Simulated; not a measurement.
The cell is ZnSnSb2 as one 8-atom ordering (I-42d) on the zincblende lattice; cell and atoms were relaxed with r2SCAN. Space group I-42d (No. 122), tetragonal; a = 6.312 Å, c = 12.673 Å in the conventional setting, 31.56 Å³ an atom. Zn has 4 Sb at 2.65 Å; Sb has 2 Zn at 2.65 Å and 2 Sn at 2.83 Å; Sn has 4 Sb at 2.83 Å.

3 runs of a plane-wave code on this cell differ in the functional (and in the settings that go with it). Levels are in eV from each run's valence top; v1 is the last filled band, c1 the first empty one.

Run A, mean stress 0.0 GPa (compression positive):
```
point     v4     v3     v2     v1    c1    c2
    Γ  -2.48  -0.01   0.00   0.00  0.18  0.94
    X  -1.15  -1.15  -0.88  -0.88  0.43  0.43
    P  -1.15  -1.15  -1.13  -1.13  1.05  1.05
    N  -2.22  -1.92  -1.50  -1.07  1.88  2.00
```

Run B, mean stress +0.1 GPa (compression positive):
```
point     v4     v3     v2     v1    c1    c2
    Γ  -2.59  -0.01   0.00   0.00  0.49  1.25
    X  -1.18  -1.18  -0.92  -0.92  0.73  0.73
    P  -1.18  -1.18  -1.17  -1.17  1.35  1.35
    N  -2.31  -2.01  -1.53  -1.12  2.25  2.37
```

Run C, mean stress +1.6 GPa (compression positive):
```
point     v4     v3     v2     v1    c1    c2
    Γ  -2.38  -0.19   0.00   0.00  0.00  0.75
    X  -1.10  -1.10  -0.84  -0.84  0.19  0.19
    P  -1.10  -1.10  -1.09  -1.09  0.83  0.83
    N  -2.14  -1.85  -1.45  -1.03  1.66  1.77
```

Task: Match the runs to PBE, r2SCAN, HSE06.

Result: A is r2SCAN, B is HSE06, C is PBE. In order of the gap: PBE 0, r2SCAN 0.18, HSE06 0.49 eV.

These are computed values for a spin-unpolarised cell that may be hypothetical; none is a measurement.

No spin-orbit coupling is included; it can move band edges with weight on the heavy atoms by tenths of an eV.

The stress of a hybrid is loosely converged in these runs.
